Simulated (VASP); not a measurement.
A run of VASP 6.6.1 is set up as follows.

INCAR

```
SYSTEM = CaF2
PREC     = Accurate       ! precision mode
ENCUT    = 520            ! plane-wave cutoff, eV
EDIFF    = 1E-7           ! SCF threshold, eV
ISMEAR   = -1             ! smearing method
SIGMA    = 0.05           ! smearing width, eV
LREAL    = .FALSE.        ! projectors in reciprocal space
LASPH    = .TRUE.         ! aspherical terms in the spheres
NELM     = 100            ! most SCF steps
ALGO     = Normal         ! electronic algorithm
ISIF     = 2              ! what is computed and relaxed
LWAVE    = .FALSE.        ! write WAVECAR
LCHARG   = .FALSE.        ! write CHGCAR
GGA      = PE             ! functional
NBANDS   = 19             ! bands
```

The input KPOINTS:

```
Automatic mesh
0
G
  9 9 6
  0 0 0
```

The input POSCAR:

```
CaF2
1.0
    3.5855300000      0.0000000000      0.0000000000
   -1.7927700000      3.1051600000      0.0000000000
    0.0000000000      0.0000000000      4.3060900000
Ca F
1 2
Direct
    0.0000000000      0.0000000000      0.0000000000
    0.3333300000      0.6666700000      0.7766100000
    0.6666700000      0.3333300000      0.2233900000
```

Potentials or basis: VASP PAW PBE potentials, release 64 (Ca_sv, F).

Command:

```console
$ cat potpaw_PBE.64/Ca_sv/POTCAR potpaw_PBE.64/F/POTCAR > POTCAR
$ mpirun -np 1 vasp_std > vasp.out
```

(1) Estimate the pressure.

(2) Estimate the band gap on the k mesh.

(3) What does it give for the largest force?

Answers

(1) 1.7 GPa.

(2) 6.57 eV, direct.

(3) 0.032 eV/Å.

Caveat: an odd mesh through Γ misses points on the zone boundary, where band edges often lie.

Cost: the PBE single point behind this (3 atoms in its input) took 2.1 min of wall time on one MPI rank of AMD EPYC 7R43 (Zen 3). The host was shared, so the time is rough.
